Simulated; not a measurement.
Method: DFT PBE+D3(BJ), scalar-relativistic, plane waves, PAW. Settings: cutoff 420 eV, Γ-centred meshes spaced at most about 0.3 Å⁻¹, and about 0.25 Å⁻¹ or finer for metals (2π included), Gaussian smearing. No spin polarisation.

All energies are static (0 K, no zero-point motion).

Two relaxed structures of HCl4:

1.

```yaml
crystal:
  lattice:
    - [0.00000, 4.17229, 4.17229]
    - [4.17229, 0.00000, 4.17229]
    - [4.17229, 4.17229, 0.00000]
  atoms:
    - { symbol: H, position: [0.00000, 0.00000, 0.00000] }
    - { symbol: Cl, position: [0.61944, 0.12685, 0.12685] }
    - { symbol: Cl, position: [0.12685, 0.61944, 0.12685] }
    - { symbol: Cl, position: [0.12685, 0.12685, 0.61944] }
    - { symbol: Cl, position: [0.12685, 0.12685, 0.12685] }
```

2.

```yaml
crystal:
  lattice:
    - [-2.57116, 2.57116, 3.90394]
    - [2.57116, -2.57116, 3.90394]
    - [2.57116, 2.57116, -3.90394]
  atoms:
    - { symbol: H, position: [0.00000, 0.00000, 0.00000] }
    - { symbol: Cl, position: [0.50000, 0.00000, 0.50000] }
    - { symbol: Cl, position: [0.00000, 0.50000, 0.50000] }
    - { symbol: Cl, position: [0.19330, 0.19330, 0.00000] }
    - { symbol: Cl, position: [0.80670, 0.80670, 0.00000] }
```

**Question.** Which would you expect to be lower, and how large is the difference?

**Answer.** Cell 2 is lower, by 193 meV/atom. Cell 1 has space group F-43m (No. 216), 29.1 Å³/atom and no gap on its mesh; cell 2 has space group I4/mmm (No. 139), 20.6 Å³/atom and no gap. Counting Cl atoms around H (those within 1.25 times the shortest such distance or 1.15 times the sum of covalent radii, 1.27 where that leaves under three), cell 1 has H 4 and cell 2 has H 2. Even the lower one lies +0.24 eV/atom against the reference forms of the elements (uncorrected), so neither is stable at this level. Both come from invented guesses.

In F-43m, I4/mmm an odd number of electrons in the primitive cell allows no gap without spin; a larger cell or a magnetic state could open one. With hydrogen, zero-point motion can shift such differences by 10 meV/atom or more. A magnetic state wasn't ruled out in cells without spin, among them F-43m, I4/mmm. Cells relaxed within their symmetry can be saddle points.
